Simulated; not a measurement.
Relaxing In₂Au

Computed with DFT PBE, scalar-relativistic, plane waves, PAW. Cutoff 420 eV, Γ-centred k mesh, Gaussian smearing, no spin polarisation in the final step.

In₂Au was placed on the cubic Laves (C15) structure type (Fd-3m, No. 227), with Au in place of Mg, In in place of Cu, at a guessed volume.

```yaml
crystal:
  lattice:
    - [0.00000, 4.10332, 4.10332]
    - [4.10332, 0.00000, 4.10332]
    - [4.10332, 4.10332, 0.00000]
  atoms:
    - { symbol: In, position: [0.62500, 0.62500, 0.62500] }
    - { symbol: In, position: [0.12500, 0.62500, 0.62500] }
    - { symbol: In, position: [0.62500, 0.62500, 0.12500] }
    - { symbol: In, position: [0.62500, 0.12500, 0.62500] }
    - { symbol: Au, position: [0.00000, 0.00000, 0.00000] }
    - { symbol: Au, position: [0.25000, 0.25000, 0.25000] }
```

Cell and atoms relax at zero pressure; the relaxation can't lower the symmetry of the start. After a coarse first stage the cell is made exact in the group found at 0.06 Å.

The zero of energy is the elements' standard structures at the same level; no fitted shifts are applied.

(1) Which crystal results?

(2) What are its volume, energy, density and gap?

Answers

(1) It keeps Fd-3m (No. 227). The result has the cubic Laves (C15) structure. Conventional cell: a = 8.521 Å. In has 6 In at 3.01 Å and 6 Au at 3.53 Å; Au has 12 In at 3.53 Å and 4 Au at 3.69 Å.

Space group Fd-3m:1 (No. 227). a = 8.521 Å, b = 8.521 Å, c = 8.521 Å, α = 90.00°, β = 90.00°, γ = 90.00°
```tsv
atom	site	symmetry	x	y	z
In	16c	.-3m	0.1250	0.1250	0.1250
Au	8b	-43m	0.0000	0.0000	0.5000
```

(2) The volume per atom is 25.78 Å³. The density is 9.16 g/cm³. The energy over the elements is 0.29 eV/atom. The gap on the 8×8×8 mesh is 0 eV (a metal).

The final run used a 8×8×8 mesh on its 6-atom cell and 0.10 eV smearing. For metals, differences of a few meV/atom aren't resolved. Spin–orbit coupling is left out. Symmetry constrained the relaxation, so the result can be a saddle point. The steps took of the order of 40 core-seconds in all.

Cost: 3 runs of about 0.67 core-minutes in all, on Intel Xeon Platinum 8581C (Emerald Rapids) (shared hosts).